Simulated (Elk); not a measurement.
A metal with nuclear charge 30.69 (Zn–Ga)

Fractional nuclear charges stand for the mean of neighbouring elements (the virtual-crystal approximation); no such atom exists.

Elk 11.2.3 (with local patches), all-electron APW+lo, PBEsol, scalar-relativistic bands, R·Kmax = 7.5, lmax = 8, energies extrapolated to zero smearing, Fermi–Dirac smearing of 0.082 eV, spheres of 2.56 bohr, meshes bcc 16×16×16, fcc 16×16×16, hcp 15×15×8; all structures at 17.81 Å³/atom, hcp at c/a = 1.62. For eight real non-magnetic metals such differences agreed with a second LAPW code within 2 meV/atom on the same meshes, but the meshes themselves leave up to 10 meV/atom. N(EF) comes from the interpolated density of states. The volume was set, not relaxed.

```json
{"structure": "bcc", "E − E(bcc, no spin) (meV/atom)": "0.0", "N(EF), interpolated DOS (states/eV/atom)": "?"}
{"structure": "fcc", "E − E(bcc, no spin) (meV/atom)": "-25.6", "N(EF), interpolated DOS (states/eV/atom)": "?"}
{"structure": "hcp", "E − E(bcc, no spin) (meV/atom)": "-13.0", "N(EF), interpolated DOS (states/eV/atom)": "0.39"}
```

(1) Give the missing entry: row "fcc", column "N(EF), interpolated DOS (states/eV/atom)".

(2) Fill in "N(EF), interpolated DOS (states/eV/atom)" for the row "bcc".

## Answers

(1) 0.43.

(2) 0.38.

Time and hardware: 3 timed runs behind this took 18 to 45 s of wall time each, on one thread of Arm Neoverse N1. Launch command: `OMP_NUM_THREADS=1 elk`. The hosts were shared with other jobs, which can slow a run.
